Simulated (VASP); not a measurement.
# CaS in VASP: one cell, several levels of theory

Aim: gap, levels, forces and stress of CaS (CsCl type), under +5.8 % strain along x alone at fixed geometry. Runs: PBE, r2SCAN. The results are then set beside those of the unnamed code for the same cell. This is a trial cell built on a prototype, not taken from a measured structure, and it needn't be the compound's ground state.

Code: VASP 6.6.1. PAW datasets, plane waves. These are computed values for a spin-unpolarised cell that may be hypothetical; none is a measurement.

### 1 The system as given

The cell comes from an earlier relaxation with r2SCAN in another program, then strained, with the atoms relaxed again.

It is tetragonal, P4/mmm (No. 123); a = 3.477 Å, c = 3.678 Å in the conventional setting, 22.23 Å³ an atom. Ca has 8 S at 3.07 Å and 4 Ca at 3.48 Å; S has 8 Ca at 3.07 Å and 4 S at 3.48 Å.

Structure file:

```cif
data_structure
_symmetry_space_group_name_H-M 'P 1'
_symmetry_Int_Tables_number 1
_cell_length_a 3.6778
_cell_length_b 3.4769
_cell_length_c 3.4769
_cell_angle_alpha 90.000
_cell_angle_beta 90.000
_cell_angle_gamma 90.000
_cell_volume 44.46
loop_
_atom_site_label
_atom_site_type_symbol
_atom_site_fract_x
_atom_site_fract_y
_atom_site_fract_z
_atom_site_occupancy
Ca1 Ca 0.00000 0.00000 0.00000 1
S1 S 0.50000 0.50000 0.50000 1
```

### 2 Single point with PBE

INCAR reads:

```
ENCUT = 520.000000
SIGMA = 0.020000
EDIFF = 1.00e-07
GGA = PE
PREC = Accurate
IBRION = -1
ISIF = 2
ISMEAR = -1
NBANDS = 15
NELM = 120
NSW = 0
LASPH = .TRUE.
LCHARG = .FALSE.
LWAVE = .FALSE.
LREAL = .FALSE.
```

KPOINTS reads:

```
KPOINTS created by Atomic Simulation Environment
0
Gamma
8 8 8
0 0 0
```

KPOINTS_OPT reads:

```
special points
5
Reciprocal
0.0000000000 0.0000000000 0.0000000000 1
0.0000000000 0.5000000000 0.0000000000 1
0.5000000000 0.5000000000 0.0000000000 1
0.5000000000 0.5000000000 0.5000000000 1
0.5000000000 0.0000000000 0.5000000000 1
```

POSCAR reads:

```
Ca S
 1.0000000000000000
     3.6778282359999999    0.0000000000000000    0.0000000000000000
     0.0000000000000000    3.4768654150999998    0.0000000000000000
     0.0000000000000000    0.0000000000000000    3.4768654150999998
 Ca  S
   1   1
Cartesian
  0.0000000000000000  0.0000000000000000  0.0000000000000000
  1.8389141179999999  1.7384327075499999  1.7384327075499999
```

Potentials: the recommended PBE PAW datasets, 16 valence electrons in the neutral cell.

On the command line:

```bash
$ mpirun -np 1 vasp_std
```

### 3 r2SCAN at this geometry

INCAR reads:

```
ENCUT = 520.000000
SIGMA = 0.010000
EDIFF = 1.00e-07
ALGO = Normal
METAGGA = R2SCAN
PREC = Accurate
IBRION = -1
ISIF = 2
ISMEAR = 0
NBANDS = 15
NELM = 120
NSW = 0
LASPH = .TRUE.
LCHARG = .FALSE.
LWAVE = .FALSE.
LREAL = .FALSE.
```

KPOINTS is that of step 2.

KPOINTS_OPT is that of step 2.

POSCAR is that of step 2.

Before running it: what results should come out? Wanted: for each run, gap; pressure; the unnamed code: gap; the unnamed code: pressure.

As calculated:

| level | gap (eV) | pressure (GPa) | unnamed code: gap (eV) | unnamed code: pressure (GPa) |
| --- | --- | --- | --- | --- |
| PBE | 1.10 | -2.35 | 1.10 | -2.46 |
| r2SCAN | 1.55 | -3.02 | 1.54 | -3.20 |

In words: The gap spans 1.10 eV (PBE) to 1.55 eV (r2SCAN). The pressure is highest with PBE (-2.4 GPa) and lowest with r2SCAN (-3.0 GPa), which orders the cells that they would relax to. The two programs agree on the gap within 0.02 eV, far less than the spread between functionals. The two codes have different PAW datasets and cutoffs.

Wall times with 2 atoms in the input: PBE single point, 40 s; r2SCAN single point, 2.9 min. They ran on one MPI rank of Intel Xeon Platinum 8488C. Each time covers all that its run computed. The hosts were shared with other jobs, which can slow a run.
